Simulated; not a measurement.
# InSb: the cell at several levels of theory

An exercise on one series of results from a longer session: the logs are not shown, and one member is left open.

The runs shown are made with an electronic-structure code. PAW datasets, plane waves, zero pressure. These are computed values for a spin-unpolarised cell that may be hypothetical; none is a measurement.

**The cell**

The sheet's in-plane cell has a = 4.540 Å, b = 4.540 Å (γ = 120.0°), and its outermost atoms lie 0.40 Å apart along the normal. In has 3 Sb at 2.65 Å; Sb has 3 In at 2.65 Å.

Structure file:

```
In Sb
1.0
     4.53982    0.00000    0.00000
    -2.26991    3.93160    0.00000
     0.00000    0.00000   16.00000
In Sb
1 1
Direct
  0.33333 0.66667 0.50000
  0.66667 0.33333 0.52500
```
The sheet repeats along a and b alone.

The first run:

input.yaml reads:

```yaml
crystal:
  lattice:
    - [4.5398179751, 0.0, 0.0]
    - [-2.2699089876, 3.931597695, 0.0]
    - [0.0, 0.0, 16.0]
  atoms:
    - { symbol: In, position: [0.3333333333, 0.6666666667, 0.5] }
    - { symbol: Sb, position: [0.6666666667, 0.3333333333, 0.525] }
  periodic: [true, true, false]
kpoints:
  mp_grid: { grid: [6, 6, 1] }
hamiltonian:
  xc: pbe
scf:
  occupations: { method: fermi_dirac, width: 0.02 }
relax:
  f_tol: 0.005
  cell: {}
```

Among the steps run: Relaxation with PBE; Relaxation with r2SCAN; Relaxation with PBEsol; Relaxation with LDA; Relaxing with HSE06.

One of the session's tables, all rows but one given; the rest of the session is left out.

```
 level  a (Å)  area (Å²/atom)
   PBE  4.678           9.475
r2SCAN  4.630           9.284
PBEsol  4.602           9.170
   LDA      ?               ?
 HSE06  4.627           9.271
```

Q: Estimate the row for LDA from the others.

**Answer.** a (Å): 4.555; area (Å²/atom): 8.984. In the column «a (Å)» it is the lowest.

In words: The first relaxation changed the area by +6.2 % from the start. LDA gives the smallest cell and PBE the largest; they differ by 5.5 % in area, a mean of 2.7 % in length.

To keep in mind: Warnings in the runs' records: band table not solved further, slab cell height set, xc potential rough in thin density.

Wall-clock times with 2 atoms in the input: PBEsol relaxation, 13 s; LDA relaxation, 14 s; PBE relaxation, 17 s; r2SCAN relaxation, 24 s; HSE06 relaxation, 90 s. They ran on one NVIDIA H100 GPU, with 2 threads of AMD EPYC 7R13 (Zen 3). The times give a sense of scale, and aren't a controlled comparison. The hosts were shared, and the program was a development build.
